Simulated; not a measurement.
All numbers below come from DFT PBE, scalar-relativistic, plane waves, PAW. Settings: cutoff 420 eV, Γ-centred meshes spaced at most about 0.3 Å⁻¹, and about 0.25 Å⁻¹ or finer for metals (2π included), Gaussian smearing. No spin polarisation.

All energies are static (0 K, no zero-point motion).

Two forms of Y₂AlGe₄ were relaxed alike.

A.

```
CELL_PARAMETERS angstrom
6.10689 0.00000 0.00000
0.00000 6.10689 0.00000
0.00000 0.00000 8.23450
ATOMIC_POSITIONS crystal
Y 0.50000 0.00000 0.25000
Y 0.50000 0.00000 0.75000
Y 0.00000 0.50000 0.25000
Y 0.00000 0.50000 0.75000
Al 0.00000 0.00000 0.25000
Al 0.00000 0.00000 0.75000
Ge 0.73123 0.73123 0.00000
Ge 0.78464 0.78464 0.50000
Ge 0.26877 0.26877 0.00000
Ge 0.21536 0.21536 0.50000
Ge 0.21536 0.78464 0.00000
Ge 0.26877 0.73123 0.50000
Ge 0.78464 0.21536 0.00000
Ge 0.73123 0.26877 0.50000
```

B.

```
CELL_PARAMETERS angstrom
6.16781 0.00000 0.00000
0.00000 6.16781 0.00000
0.00000 0.00000 4.08032
ATOMIC_POSITIONS crystal
Y 0.50000 0.00000 0.50000
Y 0.00000 0.50000 0.50000
Al 0.00000 0.00000 0.50000
Ge 0.76395 0.76395 0.00000
Ge 0.23605 0.23605 0.00000
Ge 0.23605 0.76395 0.00000
Ge 0.76395 0.23605 0.00000
```

Question: Which is lower in energy, and by how much?

Answer: They are level within the accuracy (3 meV/atom apart, with A the lower in these runs). A has space group P4_2/mcm (No. 132), 21.9 Å³/atom and no gap on its mesh; B has space group P4/mmm (No. 123), 22.2 Å³/atom and no gap. Counting Ge atoms around Al and Y (those within 1.25 times the shortest such distance or 1.15 times the sum of covalent radii; a plus sign parts nearer from farther groups; the shortest distance is added where it is long for a bond), A has Y 8, Al 4+4 and B has Y 8, Al 8 from 2.9 Å. In A, Y has 8 Ge at 2.99–3.00 Å and 2 Al at 3.05 Å; Al has 4 Ge at 2.77 Å, 4 Y at 3.05 Å and 4 Ge at 3.10 Å; Ge on its first site is surrounded by 2 Ge at 2.97 Å, 4 Y at 2.99 Å, 2 Al at 3.10 Å and 2 Ge at 3.17 Å; 1 more site not described. In B, Y is surrounded by 8 Ge at 2.99 Å and 2 Al at 3.08 Å; around Al lie 8 Ge at 2.90 Å and 4 Y at 3.08 Å; Ge has 2 Al at 2.90 Å, 2 Ge at 2.91 Å, 4 Y at 2.99 Å and 2 Ge at 3.26 Å. Origin: A, invented, then shaken at random and relaxed again; B, invented.

The k mesh leaves some 4 meV/atom of noise in the energy of each metallic cell. Cells relaxed within their symmetry can be saddle points.
